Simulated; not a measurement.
This is a single-point calculation with the program on YB3N4 as one 8-atom ordering (Cm) on the wurtzite lattice (no longer in that coordination); the level of theory is HSE06. The cell was relaxed beforehand with r2SCAN.

The input:
```yaml
crystal:
  lattice:
    - [4.8016008708, -1.3584326776, 0.6353254867]
    - [4.8016008708, 1.3584326776, 0.6353254867]
    - [-1.5811257211, 0.0, 5.0866092224]
  atoms:
    - { symbol: B, position: [-0.0504707364, -0.0504707364, 0.1690838554] }
    - { symbol: B, position: [0.2641242327, 0.2641242327, 0.9422230919] }
    - { symbol: "N", position: [0.8004102568, 0.8004102568, 0.1030540257] }
    - { symbol: "N", position: [0.106678234, 0.106678234, 0.7919036251] }
    - { symbol: B, position: [0.5206416513, 0.5206416513, 0.8432226847] }
    - { symbol: "Y", position: [0.7201832215, 0.7201832215, 0.500534998] }
    - { symbol: "N", position: [0.3665967842, 0.3665967842, 0.7316186431] }
    - { symbol: "N", position: [0.5218363558, 0.5218363558, 0.1683590761] }
kpoints:
  mp_grid: { grid: [6, 6, 4] }
  band_path:
    path:
      - [0.0, 0.0, 0.0]
      - [-0.2702437981, 0.2702437981, 0.0]
      - [0.2702437981, 0.7297562019, 0.0]
      - [0.5, 0.5, 0.0]
      - [0.5, 0.5, -0.5]
      - [0.2640219002, 0.7359780998, -0.5]
      - [-0.2640219002, 0.2640219002, -0.5]
      - [0.0, 0.0, -0.5]
      - [0.0, 0.5, -0.5]
    npoints: 1
hamiltonian:
  xc: hse06
scf:
  occupations: { method: fermi_dirac, width: 0.02 }
  n_extra_bands: 6
output:
  forces: true
  stress: true
  eigenvalues: true
```

Run as `dft run input.yaml --threads 4 --pin off --max-ram 6451MiB --backend cpu --events-out ev --progress --plain --runs-dir out`.

Q: It ran on 4 threads of Arm Neoverse V2, with other jobs on the host. About how long did it take, and how much host memory at the peak?

A: About 120 s, with a peak of 2.8 GiB.

Main lines of the log:
```
scf.n_extra_bands = 6 over 20 filled bands (N_el = 40.0): the run solves 26 bands
Functional definition: HSE06
Crystal: 8 atoms, lattice volume = 69.086 Å³
Basis set: ecut = 420 eV, 1363 PW (Γ)
Symmetry: 2 space group operations
Space group: Cm (ITA 8)
k-points: 47 of 144 (time reversal used)
[warm-up without exact exchange]
SCF 1 stopped early in 6 iterations: F = -5858.511569 eV  dr2 = 2.75e-7
[exact exchange on]
Exchange kernel: α = 0.2500, screened, ω = 0.2079 Å⁻¹, Wigner–Seitz truncation, v(0) = 1043.1373 eV·Å³, q-mesh 6×6×4
preconditioner: auto → none  [insulator: Δε(μ)=1.538 eV  σ=0.020 eV  ℏωp=27.5 eV]
SCF 2 stopped early in 7 iterations: F = -5861.222036 eV  dr2 = 1.03e-6
hybrid outer 1: dexx = +1.857e-2 eV, tail = 2.62e-5 eV
SCF 3 converged in 5 iterations: F = -5861.222072 eV  dr2 = 1.27e-9
hybrid outer 2: dexx = +4.469e-7 eV, tail = 1.10e-8 eV, Δε = 2.81e-3 eV, ΔF = 3.80e-3 eV/Å
hybrid SCF converged: 2 outer / 12 inner (+6 warm-up)
Free energy (F): -5861.222072 eV
Fermi energy:    11.342789 eV
--- Forces (eV/Å), atoms counted from 1 ---
  atom   1  B       0.00267      0.00000    -0.22414
  atom   2  B       0.10801      0.00000      0.00194
  atom   3  N     -0.00094      0.00000    -0.00806
  atom   4  N       0.03937      0.00000    -0.01095
  atom   5  B       0.01032      0.00000      0.12627
  atom   6  Y       0.03072      0.00000      0.19804
  atom   7  N     -0.16228      0.00000    -0.05093
  atom   8  N     -0.02786      0.00000    -0.03215
--- Stress (GPa, compression-positive) ---
       -2.882954       0.000000      -0.380480
        0.000000      -2.279247       0.000000
       -0.380443       0.000000      -2.790510
  P = ⅓ Tr σ = -2.6509 GPa (-26.509 kbar)
```

The file bands.tsv (bands near the Fermi energy, numbered from 0, rounded):
```tsv
# k_distance	band_15	band_16	band_17	band_18	band_19	band_20	band_21	band_22	band_23
# fermi_ev = 11.342794
# [0, 0, 0] at k_distance = 0.000000
# [-0.2702437981, 0.2702437981, 0] at k_distance = 1.249964
# [0.2702437981, 0.7297562019, 0] at k_distance = 1.934184
# [0.5, 0.5, 0] at k_distance = 2.996880
# [0.5, 0.5, -0.5] at k_distance = 3.595271
# [0.2640219002, 0.7359780998, -0.5] at k_distance = 4.686746
# [-0.2640219002, 0.2640219002, -0.5] at k_distance = 5.357501
# [0, 0, -0.5] at k_distance = 6.578686
# [0, 0.5, -0.5] at k_distance = 7.780922
# levels_relative_to = fermi_ev
0.000	-3.529	-3.453	-2.865	-1.811	-0.821	0.890	3.373	5.500	5.984
1.250	-5.150	-4.776	-3.928	-3.011	-2.303	2.269	3.663	4.558	4.754
1.934	-5.150	-4.776	-3.928	-3.011	-2.303	2.269	3.663	4.558	4.754
2.997	-4.229	-3.738	-3.235	-1.897	-0.684	0.656	4.329	5.202	5.765
3.595	-3.808	-3.669	-3.431	-2.865	-0.664	1.070	4.431	4.922	5.725
4.687	-5.161	-4.563	-3.599	-3.165	-2.484	1.807	2.570	4.316	5.488
5.358	-5.161	-4.563	-3.599	-3.165	-2.484	1.807	2.570	4.316	5.488
6.579	-3.610	-3.583	-2.706	-2.241	-0.678	0.645	3.792	5.738	6.544
7.781	-5.094	-4.539	-3.486	-3.198	-2.363	1.798	2.595	4.062	5.762
```
In order the rows are Γ, C, C₂, Y₂, M₂, D, D₂, A, L₂.

HSE06 gives an indirect gap of 1.31 eV, from M₂ to A; the least direct gap is 1.32 eV at A. Least and direct gap differ so little that the kind isn't settled. The lowest empty level at Y₂ lies only 11 meV higher, so the place of the conduction bottom isn't settled. The gap is the least over the mesh and the extra points. With the atoms held, the mean pressure is -2.7 GPa (compression positive). The stress of a hybrid is loosely converged here. The largest force is 0.22 eV/Å.

All values are calculated for a non-magnetic cell, which may be hypothetical.

The meshes of the hybrids are coarse, so their gaps aren't converged to the digits shown.
